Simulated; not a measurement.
# HfBr$_{3}$ (Pm-3m)

Method: DFT PBE, scalar-relativistic, plane waves, PAW.

Cutoff 420 eV; k points 10×10×10 on the computed 4-atom cell (Γ-centred); Gaussian smearing, width 0.10 eV; no spin polarisation.

The structure is relaxed at this level of theory with its symmetry kept, and needn't be the ground state of this composition.

```yaml
crystal:
  lattice:
    - [5.28269, 0.00000, 0.00000]
    - [0.00000, 5.28269, 0.00000]
    - [0.00000, 0.00000, 5.28269]
  atoms:
    - { symbol: Hf, position: [0.00000, 0.00000, 0.00000] }
    - { symbol: Br, position: [0.00000, 0.00000, 0.50000] }
    - { symbol: Br, position: [0.00000, 0.50000, 0.00000] }
    - { symbol: Br, position: [0.50000, 0.00000, 0.00000] }
```

(1) Formation energy from the elements' standard states (uncorrected)?

(2) Kohn–Sham band gap?

(3) Density of states at the Fermi level?

(4) Orbital (Löwdin) character within 0.5 eV of the Fermi level?

(5) Bader charge by site (e)?

Spin-orbit coupling is left out, which matters for the bands of heavy elements. Spin polarisation was left out, and a magnetic state may lie lower.

Answers

(1) -1.060 eV/atom.

(2) none (metal).

(3) 1.8 states/eV per cell.

(4) Hf 5d 84 %, Br 4p 12 %.

(5) Hf (1 in the cell) 1.88, Br (3 in the cell) -0.63.

The cell was found from a structure generator's guess, not taken from experiment. Löwdin shares on free-atom orbitals overweight diffuse shells.

Wall time of the runs with 4 atoms in the input, where recorded: PBE single point, 2.3 min; PBE cell relaxation, 2.7 min. They ran on one thread of Intel Xeon at 2.5 GHz (Skylake/Cascade Lake). Launch command: `dft run input.yaml --threads 1 --pin off --max-ram 2560MiB --backend cpu --events-out ev --progress --plain --runs-dir out`. The times give a sense of scale, and aren't a controlled comparison. The hosts were shared, and the program was a development build.
